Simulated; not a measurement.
Method: DFT PBE, scalar-relativistic, plane waves, PAW. All cells share a 420 eV cutoff and Γ-centred k meshes spaced at most about 0.3 Å⁻¹ (about 0.25 or finer for metals, 2π included). No spin polarisation.

Temperature and zero-point effects are left out.

Question: Which of these relaxed structures of Li₂ZrO₂ is the lowest in energy?
A.

```
Li Zr O
1.0
     3.28537    0.00000    0.00000
    -1.64268    2.84521    0.00000
     0.00000    0.00000   18.37781
Li Zr O
4 2 4
Direct
  0.00000 0.00000 0.61788
  0.00000 0.00000 0.38212
  0.00000 0.00000 0.11788
  0.00000 0.00000 0.88212
  0.66667 0.33333 0.75000
  0.33333 0.66667 0.25000
  0.66667 0.33333 0.85842
  0.33333 0.66667 0.14158
  0.33333 0.66667 0.35842
  0.66667 0.33333 0.64158
```

B.

```
Li Zr O
1.0
    -1.49108    1.49108    5.09867
     1.49108   -1.49108    5.09867
     1.49108    1.49108   -5.09867
Li Zr O
2 1 2
Direct
  0.75000 0.25000 0.50000
  0.25000 0.75000 0.50000
  0.00000 0.00000 0.00000
  0.62614 0.62614 0.00000
  0.37386 0.37386 0.00000
```

C.

```
Li Zr O
1.0
     3.07283    0.00000    0.00000
    -1.53641    2.66115    0.00000
     0.00000    0.00000    5.93199
Li Zr O
2 1 2
Direct
  0.66667 0.33333 0.37298
  0.33333 0.66667 0.62702
  0.00000 0.00000 0.00000
  0.33333 0.66667 0.26835
  0.66667 0.33333 0.73165
```

D.

```
Li Zr O
1.0
    -1.82123    1.82123    3.56437
     1.82123   -1.82123    3.56437
     1.82123    1.82123   -3.56437
Li Zr O
2 1 2
Direct
  0.33285 0.33285 0.00000
  0.66715 0.66715 0.00000
  0.00000 0.00000 0.00000
  0.25000 0.75000 0.50000
  0.75000 0.25000 0.50000
```

Answer: C. The next of these, A, lies 163 meV/atom higher. Forms: C P-3m1; A P6_3/mmc; B I4/mmm; D I4/mmm. Counting O atoms around Li and Zr (those within 1.25 times the shortest such distance or 1.15 times the sum of covalent radii, 1.27 where that leaves under three; a plus sign parts nearer from farther groups): C has Li 3+1, Zr 6; A has Li 3, Zr 2; B has Li 4, Zr 8; D has Li 4, Zr 8. All come from invented guesses.

No dispersion correction is applied, so the spacing and binding between layers, chains or molecules are poorly described (P6_3/mmc), and this can change margins and order among such cells. Cells relaxed within their symmetry can be saddle points. Some candidate types were left out of the draw beforehand, so a known form may be missing.
